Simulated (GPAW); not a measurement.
# TiAs (P4/mmm) in GPAW: single point with PBE

Aim: the single point of TiAs with PBE.

Program: GPAW 26.7.0. These are calculated values, not measurements. Logs are shortened: lines on timing, memory, paths and dates and some standing lists are left out, and cuts for length are marked. The log counts tension as positive stress, the text compression.

## (1) Starting point

It takes space group P4/mmm (No. 123, tetragonal). The conventional cell has a = 3.586 Å, b = 3.586 Å, c = 2.809 Å, α = 90.00°, β = 90.00°, γ = 90.00°. Around Ti (site symmetry 4/mmm) lie 4 As at 2.54 Å and 2 Ti at 2.81 Å. As (site symmetry 4/mmm) has 4 Ti at 2.54 Å and 2 As at 2.81 Å as nearest neighbours.

The cell was built by a generator and needn't be a form met in nature.

## (2) Single point, PBE

Input file POSCAR:

```
TiAs
1.0
    3.5863300000      0.0000000000      0.0000000000
    0.0000000000      3.5863300000      0.0000000000
    0.0000000000      0.0000000000      2.8093200000
Ti As
1 1
Direct
    0.0000000000      0.0000000000      0.0000000000
    0.5000000000      0.5000000000      0.0000000000
```

Potentials or basis: GPAW PAW data sets (gpaw-data 1.2.1), pw.

On the command line:

```sh
$ OMP_NUM_THREADS=1 gpaw run POSCAR -p 'mode=PW(600),xc=PBE,kpts={size:(8,8,9),gamma:True},occupations={name:fermi-dirac,width:0.05},nbands=19,convergence={density:1e-05,energy:1e-05},maxiter=150,txt=gpaw.txt' --properties efs -w gs.gpw
```

Standard output:

```text
__  _  _
 | _ |_)|_||  |
 |__||  | ||/\| - 26.7.0

Input parameters:
  mode=PW(ecut=600.0),
  convergence={'density': 1e-05, 'energy': 1e-05},
  kpts=MonkhorstPack(size=[8, 8, 9], gamma=True),
  maxiter=150,
  nbands=19,
  occupations=Occupations(name='fermi-dirac', width=0.05),
  xc=XC(name='PBE')

Diagonalizing LCAO Hamiltonian
Converting LCAO to pw mode
   .--------.
  /|        |
 * |        |
 | .--------.
 |/    As  /
 Ti-------*

Atoms  # Å, Bohr magnetons
|   | symbol |        x |        y |        z |    initial magnetic moments |
|---|--------|----------|----------|----------|-----------------------------|
| 0 |     Ti | 0.000000 | 0.000000 | 0.000000 | ( 0.0000,  0.0000,  0.0000) |
| 1 |     As | 1.793165 | 1.793165 | 0.000000 | ( 0.0000,  0.0000,  0.0000) |

Unit cell  # Å
| periodic |        x |        y |        z |  lengths |    angles |
|----------|----------|----------|----------|----------|-----------|
|      yes | 3.586330 | 0.000000 | 0.000000 | 3.586330 | 90.000000 |
|      yes | 0.000000 | 3.586330 | 0.000000 | 3.586330 | 90.000000 |
|      yes | 0.000000 | 0.000000 | 2.809320 | 2.809320 | 90.000000 |

Number of symmetries: 16
Symmetry operations  # r_c * U_cc + t_c -> r_c
|    | kind |            matrix            |
|----|------|------------------------------|
|  0 |  E   |  1, 0, 0,  0, 1, 0,  0, 0, 1 |
|  1 |  σ   |  1, 0, 0,  0, 1, 0,  0, 0,-1 |
|  2 |  σ   |  1, 0, 0,  0,-1, 0,  0, 0, 1 |
|  3 |  C2  |  1, 0, 0,  0,-1, 0,  0, 0,-1 |
|  4 |  σ   |  0, 1, 0,  1, 0, 0,  0, 0, 1 |
|  5 |  C2  |  0, 1, 0,  1, 0, 0,  0, 0,-1 |
|  6 |  C4  |  0, 1, 0, -1, 0, 0,  0, 0, 1 |
|  7 |  S4  |  0, 1, 0, -1, 0, 0,  0, 0,-1 |
|  8 |  C4  |  0,-1, 0,  1, 0, 0,  0, 0, 1 |
|  9 |  S4  |  0,-1, 0,  1, 0, 0,  0, 0,-1 |
| 10 |  σ   |  0,-1, 0, -1, 0, 0,  0, 0, 1 |
| 11 |  C2  |  0,-1, 0, -1, 0, 0,  0, 0,-1 |
| 12 |  σ   | -1, 0, 0,  0, 1, 0,  0, 0, 1 |
| 13 |  C2  | -1, 0, 0,  0, 1, 0,  0, 0,-1 |
| 14 |  C2  | -1, 0, 0,  0,-1, 0,  0, 0, 1 |
| 15 |  i   | -1, 0, 0,  0,-1, 0,  0, 0,-1 |

BZ-sampling:
  Number of BZ points: 576
  Number of IBZ points: 75

  Monkhorst-Pack size: [8, 8, 9]
  Monkhorst-Pack shift: [0.0625, 0.0625, 0.0]

K-points  # in reciprocal-cell coordinates
|     |                                coordinates |     weight |
|-----|--------------------------------------------|------------|
|   0 | (  0.00000000,   0.00000000,   0.00000000) | 0.00173611 |
|   1 | (  0.00000000,   0.00000000,   0.11111111) | 0.00347222 |
|   2 | (  0.00000000,   0.00000000,   0.22222222) | 0.00347222 |
|   3 | (  0.00000000,   0.00000000,   0.33333333) | 0.00347222 |
|   4 | (  0.00000000,   0.00000000,   0.44444444) | 0.00347222 |
|   5 | (  0.12500000,   0.00000000,   0.00000000) | 0.00694444 |
|   6 | (  0.12500000,   0.00000000,   0.11111111) | 0.01388889 |
|   7 | (  0.12500000,   0.00000000,   0.22222222) | 0.01388889 |
|   8 | (  0.12500000,   0.00000000,   0.33333333) | 0.01388889 |
|   9 | (  0.12500000,   0.00000000,   0.44444444) | 0.01388889 |
| ... |                                            |            |
|  74 | (  0.50000000,   0.50000000,   0.44444444) | 0.00347222 |

Plane wave coefficients: 1236
Cutoff: 600.0 eV

Spin-components: 1 (collinear spins)
Bands:           19
Projectors:      11
Spin-degeneracy: 2
Datatype:        complex128

Parallelization:
  kpt:    1
  domain: 1
  band:   1

Density:
  Valence electrons: 17.0
  Components: 1
  Grid points: [21 21 16]
  Charge: 0.0  # |e|

Potential:
  Grid points: [21 21 16]

species:
  Ti:
    name:    Titanium
    Z:       22.0
    valence: 12
    core:    10
    charge:  0.0  # [|e|]
    compensation charges:
      type: gauss
      rc: 0.38  # [Å]
      lmax: 2
    cutoffs:
      filter: 2.23  # [Å]
      core: 1.02  # [Å]
    projectors
    | kind |    occ | energy [eV] | rcut [Å] |
    |------|--------|-------------|----------|
    |   3s |  2.000 |     -62.623 |    1.270 |
    |   4s |  2.000 |      -4.466 |    1.270 |
    |   3p |  6.000 |     -38.862 |    1.058 |
    |   4p |  0.000 |      -1.466 |    1.058 |
    |   3d |  2.000 |      -4.258 |    1.058 |
    |    d |        |      22.953 |    1.058 |

    Using partial waves for Ti as LCAO basis

  As:
    name:    Arsenic
    Z:       33.0
    valence: 5
    core:    28
    charge:  0.0  # [|e|]
    compensation charges:
      type: gauss
      rc: 0.33  # [Å]
      lmax: 2
    cutoffs:
      filter: 1.87  # [Å]
      core: 2.96  # [Å]
    projectors
    | kind |    occ | energy [eV] | rcut [Å] |
    |------|--------|-------------|----------|
    |   4s |  2.000 |     -14.487 |    1.058 |
    |   4p |  3.000 |      -5.196 |    1.058 |
    |    s |        |      12.725 |    1.058 |
    |    p |        |      22.016 |    1.058 |
    |    d |        |       0.000 |    1.058 |

    Using partial waves for As as LCAO basis

Reference energy: -84726.987882  # eV

eigensolver:
  PPCG
  Converge bands: occupied
  niter=2

density mixing:
  MSR1-Mixer
  Pratt-step length: 0.05
  Maximum mixing coefficient: 0.75
  Old densities: 10
  SVD Regularization: 0.005
  Good broyden scale: 1.0
  Trust region scale: 1.0
  Backstep threshold: 4.0
  History deletion threshold: 6.0
  Fourier metric: weight=20.0, sigma=0.015

occupation numbers:
  Fermi-Dirac:
    width: 0.0500  # eV

poisson solver:
  ecut: 4800.0  # eV

xc functional:
  name: PBE with 2 nearest neighbor stencil

convergence criteria:
- Maximum integral of absolute [dens]ity change: 1e-05 electrons / valence electron
- Maximum [total energy] change in last 3 cyles: 1e-05 eV / valence electron
- Maximum integral of absolute [eigenst]ate change: 4e-08 eV^2 / valence electron
maximum number of iterations: 150

SCF iterations
|iter     | |      energy | eigst |  dens |
|---------|-|-------------|-------|-------|
|iter:   1| |  -11.842331 | -0.02 |       |
|iter:   2| |  -11.829386 | -3.01 | -1.27 |
|iter:   3| |  -11.781277 | -2.53 | -1.30 |
|iter:   4| |  -11.789778 | -2.54 | -1.73 |
|iter:   5| |  -11.768457 | -3.15 | -1.82 |
|iter:   6| |  -11.768936 | -4.21 | -2.42 |
|iter:   7| |  -11.768947 | -5.67 | -3.13 |
|iter:   8| |  -11.768949c| -7.03 | -3.87 |
|iter:   9| |  -11.768949c| -7.58c| -4.55 |
|iter:  10| |  -11.768949c| -8.25c| -5.29c|

Converged in 10 steps
Energy contributions relative to reference atoms: (reference = -84726.987882)

Energy contributions:
  Kinetic:          21.920663
  Coulomb:         -19.600134
  Zero:             -0.055154
  External:          0.000000
  Xc:              -14.024454
  Entropy:          -0.019739
  Spinorbit:         0.000000
  ----------------------------
  Free energy:     -11.778819
  Extrapolated:    -11.768949

dipole moment: (-11.369400, -11.369400, -18.217535)  # |e|*Ang

Fermi level: 8.618
Eigenvalues  # (at kpt = [0.000, 0.000, 0.000])
| band index |      eig [eV] | occ [0-2] |
|------------|---------------|-----------|
|          0 |       -48.538 |     2.000 |
|          1 |       -24.892 |     2.000 |
|          2 |       -24.892 |     2.000 |
|          3 |       -24.448 |     2.000 |
|          4 |        -4.730 |     2.000 |
|          5 |         6.877 |     2.000 |
|          6 |         6.999 |     2.000 |
|          7 |         7.234 |     2.000 |
|          8 |         7.234 |     2.000 |
|          9 |         8.868 |     0.013 |
|         10 |        10.732 |     0.000 |
|         11 |        10.732 |     0.000 |
|         12 |        12.036 |     0.000 |
|         13 |        12.813 |     0.000 |
|         14 |        17.236 |     0.000 |
|         15 |        19.239 |     0.000 |
|         16 |        21.470 |     0.000 |
|        ... |               |           |
|         18 |        24.928 |     0.000 |

No gap
No difference between direct/indirect transitions

Forces  # eV/Ang
|       x |       y |       z |
|---------|---------|---------|
| 0.00000 | 0.00000 | 0.00000 |  # Ti   0
| 0.00000 | 0.00000 | 0.00000 |  # As   1

Stress tensor  # eV/Ang^3
|         x |         y |         z |
|-----------|-----------|-----------|
| -0.026572 |  0.000000 |  0.000000 |
|  0.000000 | -0.026572 |  0.000000 |
|  0.000000 |  0.000000 | -0.039312 |

# Writing to gs.gpw (mode='')
```

Run time: 31 s. Hardware: 1 thread of Arm Neoverse V1, shared host; peak memory 0.18 GiB.

What came out:

```
Free energy            : -11.7788 eV
Pressure               : 4.9 GPa
Band gap on the k mesh : none (metal or under the smearing width)
```

Stress tensor (GPa, compression positive):
```
4.26 0.00 0.00
0.00 4.26 0.00
0.00 0.00 6.30
```

## (3) The reference run

An earlier run on the cell as given: functional PBE; potentials or basis GPAW PAW data sets (gpaw-data 1.2.1); cutoff 600 eV; basis pw; k mesh 8 × 8 × 9; occupations fermi-dirac, width 0.05 eV; no spin polarisation.

- Pressure: 4.9 GPa
- Band gap on the k mesh: none (metal or under the smearing width)
